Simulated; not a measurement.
Write a Python script for the program through its Python package that makes a ranking of structure types by relaxed energy of CaPb on several prototypes. Use (first run): r2SCAN, PAW, cutoff 463 eV, Gaussian smearing of 0.1 eV.

`prototypes_capb.py`:
```python
"""CaPb on common prototypes, each relaxed."""

import warnings

import dft as az
import numpy as np
import pandas as pd
import spglib


def zincblende(first, second, a):
    return (
        az.Lattice.fcc(a)
        .space_group(216)
        .atom(first, [0, 0, 0])
        .atom(second, [0.25, 0.25, 0.25])
        .primitive()
    )


def nias(A, B, a):
    return (
        az.Lattice.from_parameters(a, a, 1.6 * a, alpha=90, beta=90, gamma=120)
        .space_group(194)
        .atom(A, [0, 0, 0])
        .atom(B, [1 / 3, 2 / 3, 0.25])
    )


def rocksalt(first, second, a):
    return az.Crystal.rocksalt(first, second, a=a)


def ground_state(name, crystal, relax=True):
    calc = (
        crystal.calculation()
        .functional(az.Functional.R2SCAN)
        .basis(17 * az.Ha, xc_grid=3)
        .accuracy("low")
        .scf(max_iterations=60)
        .kpoints(spacing=0.3)
        .occupations("gaussian", width=0.1)
        .stress()
        .band_table()
    )
    if relax:
        calc = calc.relax(force_tolerance=0.02, max_steps=60, cell=True)
    return calc.run()

def bulk_modulus(name, outcome, step=0.02):
    # B = -V dP/dV from the pressures of two uniformly scaled cells, atoms held at their fractions
    pressure = []
    for factor in (1 - step, 1.0, 1 + step):
        cell = az.Crystal(lattice=az.Lattice.of(outcome.lattice.cell_ang * factor ** (1 / 3)))
        for site in outcome.report["lattice"]["sites"]:
            cell = cell.atom(site["symbol"], site["position_frac"])
        pressure.append(np.trace(ground_state(name, cell, relax=False).report["stress_gpa"]) / 3)
    slope, bend = (pressure[0] - pressure[2]) / (2 * step), abs(pressure[0] + pressure[2] - 2 * pressure[1])
    # a jump of mesh or basis between the cells shows as a kink: no modulus then
    return float(slope) if bend < 12 * step**2 * abs(slope) + 0.15 and abs(pressure[1]) < 1.5 else float("nan")

def relaxed_twice(name, crystal):
    # the second pass draws mesh and plane waves anew for the relaxed cell
    first = ground_state(name, crystal)
    again = az.Crystal(lattice=az.Lattice.of(first.lattice.cell_ang))
    for site in first.report["lattice"]["sites"]:
        again = again.atom(site["symbol"], site["position_frac"])
    return ground_state(name, again)


def pressure_gpa(outcome):
    return float(np.trace(outcome.report["stress_gpa"]) / 3)


def space_group(outcome):
    sites = outcome.report["lattice"]["sites"]
    kinds = sorted({site["symbol"] for site in sites})
    cell = (outcome.lattice.cell_ang, [site["position_frac"] for site in sites], [kinds.index(site["symbol"]) for site in sites])
    return spglib.get_spacegroup(cell, symprec=0.01)


def volume_per_atom(outcome):
    return abs(np.linalg.det(outcome.lattice.cell_ang)) / len(outcome.lattice.sites)

# starting lattice constants are rough guesses; the relaxation finds the rest
warnings.simplefilter("ignore", az.DeckWarning)

phases = {}
phases["zincblende"] = zincblende("Ca", "Pb", 6.6)
phases["NiAs"] = nias("Ca", "Pb", 4.37)
phases["rocksalt"] = rocksalt("Ca", "Pb", 6.18)

done = {}
for name, crystal in phases.items():
    try:
        done[name] = relaxed_twice(name, crystal)
    except az.NonConvergedError as error:
        print(name, "did not converge:", str(error)[:120])

energy = {name: o.report["energy_sigma0_ev"] / len(o.lattice.sites) for name, o in done.items()}
lowest = min(energy.values())
rows = [(name, len(o.lattice.sites), 1000 * (energy[name] - lowest), pressure_gpa(o), space_group(o), volume_per_atom(o), bulk_modulus(name, o)) for name, o in done.items()]
rows.sort(key=lambda row: row[2])
print(pd.DataFrame(rows, columns=["phase", "atoms", "dE (meV/atom)", "P (GPa)", "space group", "V (A^3/atom)", "B (GPa)"]).round(4).to_string(index=False))
print("order:", " < ".join(row[0] for row in rows))
```

```console
$ python prototypes_capb.py
     phase  atoms  dE (meV/atom)  P (GPa)    space group  V (A^3/atom)  B (GPa)
      NiAs      4         0.0000   0.0075 P6_3/mmc (194)       32.0551  35.3023
  rocksalt      2       303.9667   0.0102    Fm-3m (225)       34.6042  28.5053
zincblende      2       870.6213  -0.0044    F-43m (216)       48.5291  17.5327
order: NiAs < rocksalt < zincblende
```

What to keep in mind:
- These settings explore the input space; cutoff and mesh may be short of convergence.
- The cutoff lies under the one recommended for these potentials.
- Under the recommended cutoff a pressure can be off by several GPa, even in sign.
- Pressure is positive in compression.
- The meshes are coarse for the metals among these phases, whose energies can be off by up to 40 meV an atom.
- Spin-orbit coupling, which matters for elements this heavy, is left out.
- The cells are built on prototypes, so most aren't the phase found in nature. Rows bear the name of their start, and a relaxation keeps or raises the symmetry. Differences under about 40 meV an atom lie within the error of mesh and functional.
- The script silences the warnings on its input, which a real study should read.
- Finished in 3.3 min on 1 thread of Arm Neoverse V2, on a shared host, peak memory 0.67 GiB.
